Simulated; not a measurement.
Polymorphs of Zn₃O

Method: DFT PBE, scalar-relativistic, plane waves, PAW. Settings: cutoff 420 eV, Γ-centred meshes spaced at most about 0.3 Å⁻¹, and about 0.25 Å⁻¹ or finer for metals (2π included), Gaussian smearing. No spin polarisation.

The zero of energy is the elements' standard structures at the same level (O₂ as a molecule); no fitted shifts are applied.

Temperature and zero-point effects are left out. Only the structures computed here compete, so a lower one can exist.

Invented guesses were relaxed alike, and ends that match in structure were merged. ΔE counts from the first row. Coordination counts Zn atoms around O (those within 1.25 times the shortest such distance or 1.15 times the sum of covalent radii; the shortest distance is added where it is long for a bond). The ends were matched against large subsets of the Crystallography Open Database and the Materials Project, so a missing match doesn't prove that a structure is unreported.

```tsv
#	reached from	type and space group	atoms	Å³/atom	coordination	ΔE (meV/atom)	gap on mesh (eV)	in databases
1	a cell proposed by chemical analogy	P3m1 (No. 156)	4	14.3	O 4	0	0.00	no match
2	a cell proposed by chemical analogy	P-3m1 (No. 164)	4	13.2	O 6	68	0.00	no match
3	a cell proposed by chemical analogy, changed on relaxing	Cmcm (No. 63)	8	14.6	O 5	81	0.00	no match
4	a cell proposed by chemical analogy	R-3 (No. 148)	8	13.2	O 6	105	0.00	no match
5	Ag3O type (P-31m)	P-31m (No. 162)	8	13.4	O 6	120	0.00	no match
6	anti-AlF3 type (R-3c)	R-3c (No. 167)	8	13.8	O 6	256	0.00	no match
7	Cu3Au (L1_2) type (Pm-3m)	Pm-3m (No. 221)	4	13.4	O 12 from 2.7 Å	608	0.00	no match
```

The lowest: Space group P3m1 (No. 156), trigonal, a = 3.098 Å, c = 6.886 Å. Zn on its first site is surrounded by 3 O at 2.01 Å and 3 Zn at 2.76 Å; Zn on its second site has 1 O at 1.92 Å and 3 Zn at 2.63 Å; Zn on its third site has 6 Zn at 2.63–2.76 Å and 6 Zn at 3.10 Å; O is surrounded by 4 Zn at 1.92–2.01 Å. Its energy over the elements is −0.55 eV/atom. It lies below the elements, which doesn't yet make it stable against other compounds or structures. An observed structure of this formula, if there is one, may be missing.

```xyz
4
Lattice="3.0982 0.0000 0.0000 -1.5491 2.6831 0.0000 0.0000 0.0000 6.8860" Properties=species:S:1:pos:R:3 pbc="T T T"
Zn    0.0000    0.0000    0.4352
Zn    0.0000    1.7887    4.4728
Zn    1.5491    0.8944    2.5388
O     0.0000    1.7887    6.3941
```

The second: Space group P-3m1 (No. 164), trigonal, a = 2.999 Å, c = 6.769 Å. Zn on a site of symmetry 3m is surrounded by 3 O at 2.18 Å and 3 Zn at 2.69 Å; Zn on a site of symmetry -3m has 6 Zn at 2.69 Å, 6 Zn at 3.00 Å and 2 O at 3.38 Å; O has 6 Zn at 2.18 Å, 6 O at 3.00 Å and 2 Zn at 3.38 Å. Counting Zn atoms around O, the first has O 4 and the second has O 6. Cells relaxed within their symmetry can be saddle points.

```
Zn O
1.0
     2.99934    0.00000    0.00000
    -1.49967    2.59750    0.00000
     0.00000    0.00000    6.76853
Zn O
3 1
Direct
  0.33333 0.66667 0.19600
  0.66667 0.33333 0.80400
  0.00000 0.00000 0.50000
  0.00000 0.00000 0.00000
```

Some structure types and database cells were kept out of the candidates from the start, so a known form may be missing.
